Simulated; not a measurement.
The calculation used an electronic-structure code, DFT PBE, scalar-relativistic, plane waves, PAW. All cells share a 420 eV cutoff and Γ-centred k meshes spaced at most about 0.3 Å⁻¹ (about 0.25 or finer for metals, 2π included). No spin polarisation.

These are static total energies at zero pressure.

Question: Order these relaxed structures of Be2WN3 by energy, lowest first, with the energy over the lowest of them.
A.

```xyz
6
Lattice="1.4441 0.8337 7.2944 -1.4441 0.8337 7.2944 0.0000 -1.6675 7.2944" Properties=species:S:1:pos:R:3 pbc="T T T"
Be    0.0000    0.0000    6.5549
Be    0.0000    0.0000   15.3283
W     0.0000    0.0000   10.9416
N     0.0000    0.0000    0.0000
N     0.0000    0.0000    4.8631
N     0.0000    0.0000   17.0201
```

B.

```xyz
6
Lattice="4.4441 0.0000 0.0000 0.0000 2.7688 0.0000 -2.0031 0.0000 4.6198" Properties=species:S:1:pos:R:3 pbc="T T T"
Be    1.1492    1.3844    3.1617
Be   -1.2361    0.0000    4.1608
W     2.7256    1.3844    1.2073
N    -0.2048    1.3844    4.1564
N     4.0838    0.0000    0.8003
N     2.0258    0.0000    2.6828
```

C.

```xyz
6
Lattice="4.3772 0.0000 0.0000 0.0000 2.9038 0.0000 -1.9963 0.0000 4.1604" Properties=species:S:1:pos:R:3 pbc="T T T"
Be    3.6447    1.4519    0.9305
Be   -1.2639    1.4519    3.2299
W     1.1904    0.0000    2.0802
N     1.0536    1.4519    0.6811
N     1.3273    1.4519    3.4794
N    -0.9982    0.0000    2.0802
```

Answer: A (0 meV/atom), B (117 meV/atom), C (164 meV/atom). Forms: A R-3m; B Pm; C P2/m. Counting N atoms around Be and W (those within 1.25 times the shortest such distance or 1.15 times the sum of covalent radii; a plus sign parts nearer from farther groups; a slash parts the counts of unlike sites): A has Be 4, W 6; B has Be 3/3+1, W 5; C has Be 1+3, W 6. All come from invented guesses.

These runs have no spin–orbit coupling, which can matter for W. A magnetic state wasn't ruled out in cells without spin, among them R-3m, Pm, P2/m. Cells relaxed within their symmetry can be saddle points. Some types were kept out of the candidates beforehand, so the set may lack a known form.
